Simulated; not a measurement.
Theory: DFT PBE, scalar-relativistic, plane waves, PAW. Settings: cutoff 420 eV, Γ-centred meshes spaced at most about 0.3 Å⁻¹, and about 0.25 Å⁻¹ or finer for metals (2π included), Gaussian smearing. No spin polarisation.

Each guess is relaxed in cell and atoms at zero pressure, on a coarse mesh first where it starts far from rest and then on a converged one. The steps can't lower the symmetry of the start, but it can rise. Energies are static (0 K, no zero-point motion).

Two unrelaxed guesses for Ge₃Te₂O:

A.

```
CELL_PARAMETERS angstrom
-2.65837 3.12944 4.21685
2.65837 -3.12944 4.21685
2.65837 3.12944 -4.21685
ATOMIC_POSITIONS crystal
Ge 0.33214 0.00000 0.33214
Ge 0.66786 0.00000 0.66786
Ge 0.00000 0.00000 0.00000
Te 0.22808 0.50000 0.72808
Te 0.77192 0.50000 0.27192
O 0.50000 0.50000 0.00000
```

B.

```
CELL_PARAMETERS angstrom
6.36872 0.00000 0.00000
-3.18436 5.51547 0.00000
0.00000 0.00000 3.67422
ATOMIC_POSITIONS crystal
Ge 0.00000 0.50000 0.00000
Ge 0.50000 0.00000 0.00000
Ge 0.50000 0.50000 0.00000
Te 0.33333 0.66667 0.50000
Te 0.66667 0.33333 0.50000
O 0.00000 0.00000 0.50000
```

Task: Where do they end, and which end is lower?

Result: A ends lower, by 0.36 eV/atom. A: Immm at 23.4 Å³/atom → Immm at 22.9 Å³/atom; B: P6/mmm at 21.5 Å³/atom → P6/mmm at 22.8 Å³/atom. Counting Ge or Te atoms around O (for each partner element, those within 1.25 times its shortest distance or 1.15 times the sum of covalent radii, where it is the nearest in units of that sum or under 1.3; the shortest distance is added where it exceeds 1.18 times the sum of covalent radii), the end of A has O 2 and the end of B has O 6 from 3.0 Å. The end of A holds Ge–Ge units of three or more atoms (shortest 2.58 Å); the end of B holds Ge–Ge nets (shortest 2.60 Å) and Te–Te nets (shortest 3.00 Å). End of A. Conventional cell: a = 5.767 Å, b = 5.867 Å, c = 8.108 Å. Around Ge on a site of symmetry mm2 lie 1 Ge at 2.58 Å, 4 Te at 2.91–3.02 Å, 1 Ge at 2.95 Å and 2 O at 3.28 Å; Te has 1 O at 2.21 Å and 4 Ge at 2.91–3.02 Å; O has 2 Te at 2.21 Å, 2 Ge at 2.88 Å and 4 Ge at 3.28 Å; 1 more site not described. End of B. Conventional cell: a = 5.191 Å, c = 5.853 Å. Around Ge lie 4 Ge at 2.60 Å and 4 Te at 3.29 Å; Te is surrounded by 3 Te at 3.00 Å, 3 O at 3.00 Å and 6 Ge at 3.29 Å; O is surrounded by 6 Te at 3.00 Å (long against the sum of covalent radii).

Ends held by symmetry can be saddle points. Neither end is the lowest form computed: that has space group P4/nmm (No. 129) and lies 0.46 eV/atom below the better end. Even the lowest of the cells shown lies +0.17 eV/atom against the elements. No dispersion correction is applied, so the spacing and binding between layers, chains or molecules are poorly described (P6/mmm), and this can change margins and order among such cells. Spin–orbit coupling, which can matter for Te, is left out. Some types were kept out of the candidates beforehand, so the set may lack a known form.
